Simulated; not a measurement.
**What DFT gives for ZrBPt**

```
CELL_PARAMETERS angstrom
6.19190 0.03970 0.00923
0.02348 3.65496 0.06024
0.01055 0.11641 7.11203
ATOMIC_POSITIONS crystal
Pt 0.15082 0.25004 0.05663
Pt 0.37308 0.78132 0.54981
Pt 0.66539 0.26370 0.42438
Pt 0.86783 0.75895 0.94406
Zr 0.03130 0.22511 0.68294
Zr 0.46655 0.72228 0.16627
Zr 0.54124 0.28963 0.82476
Zr 0.98104 0.70227 0.33860
B 0.27774 0.24830 0.36574
B 0.23619 0.73723 0.86718
B 0.78310 0.26627 0.13669
B 0.76196 0.69646 0.62628
```

Single point with r2SCAN, no spin polarisation. Cutoff 500 eV, PAW datasets, 3×5×3 (shifted by 0, 0, 0.5 steps) k mesh, fermi-dirac filling (width 0.0386 eV).

Is it stable against the elements?

-0.70 eV an atom against the elements' usual phases (free molecules for gases, crystals otherwise, with no correction for O₂ or N₂), so it is bound against them; other compounds may still compete. Relaxing would lower it.

Which element gives electrons and which takes them?

Bader charges in e: Zr +1.69 to +1.73, B -0.76 to -0.44, Pt -1.11 to -1.08. In the mean Zr gives up most and Pt takes most.

Which atom feels the largest force, and which way?

The largest is on Zr8: 2.83 eV/Å, components (0.67, 2.29, -1.53). It makes 125° with the line to a nearest neighbour, B12 at 2.45 Å.

Is there a gap?

It is a metal, with about 6.8 states/eV a cell as the mean within 0.25 eV of the Fermi level, mostly Zr d (50 %), Pt d (23 %) and B p (20 %).

Is the cell too large or too small?

The pressure is 12.3 GPa (compression positive), so with the atoms held at these fractions the cell would first expand; the forces are large, so a full relaxation may end otherwise. The principal stresses 6.2, 13.1, 17.6 GPa differ, so its shape would change too.

Origin: a known structure type with other elements, at an estimated volume, so it need not be a known compound. Caveats: many states at the Fermi level without spin polarisation, so a magnetic state may lie lower; the k mesh is coarse if the cell is a metal; atoms or cell far from equilibrium.

Timing: the run behind this (12 atoms in its input) took 2.5 min of wall time on one thread (processor not recorded). The program was a development build.
